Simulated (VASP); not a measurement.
From VASP inputs to the unnamed code: BAs (distorted zincblende)

INCAR

```
EDIFF = 1E-7
LWAVE = .FALSE.
NSW = 0
NELM = 120
LCHARG = .FALSE.
METAGGA = R2SCAN
ISIF = 2
LASPH = .TRUE.
SIGMA = 0.02
IBRION = -1
ISMEAR = -1
ALGO = Normal
PREC = Accurate
NBANDS = 11
LREAL = .FALSE.
ENCUT = 520
```

KPOINTS

```
KPOINTS created by Atomic Simulation Environment
0
Gamma
8 8 8
0 0 0
```

POSCAR

```
B  As
 1.0000000000000000
     0.0563000000000000    2.4799000000000002    2.4809000000000001
     2.4695000000000000    0.0666000000000000    2.4706000000000001
     2.4293000000000000    2.4293999999999998    0.1067000000000000
 B   As
   1   1
Cartesian
  2.4890507300000002  4.8698353299999999  2.5963976799999999
  1.2366198900000001  1.2121640200000001  1.2702749000000000
```

VASP ran with the recommended PBE PAW datasets (8 valence electrons in the cell).

Write an unnamed-code input for this cell and level of theory.



```yaml
crystal:
  lattice:
    - [0.0563, 2.4799, 2.4809]
    - [2.4695, 0.0666, 2.4706]
    - [2.4293, 2.4294, 0.1067]
  atoms:
    - { symbol: B, position: [0.9931, 0.0109, 0.9905] }
    - { symbol: As, position: [0.2452, 0.2575, 0.2416] }
kpoints:
  mp_grid: { grid: [8, 8, 8] }
hamiltonian:
  xc: r2scan
scf:
  occupations: { method: fermi_dirac, width: 0.02 }
  n_extra_bands: 4
output:
  forces: true
  stress: true
  eigenvalues: true
```

Other inputs would serve too.

```tsv
	VASP	unnamed code
gap between bands v and c on the k mesh	1.13 eV	1.13 eV
least direct gap on the k mesh	2.45 eV	2.44 eV
pressure	-3.9 GPa	-4.1 GPa
largest force	0.38 eV/Å	0.37 eV/Å
```

Datasets and cutoffs are each program's own. VASP's cell holds 8 valence electrons and the unnamed code's 18. The unnamed code's stress includes a Pulay correction; VASP's doesn't.
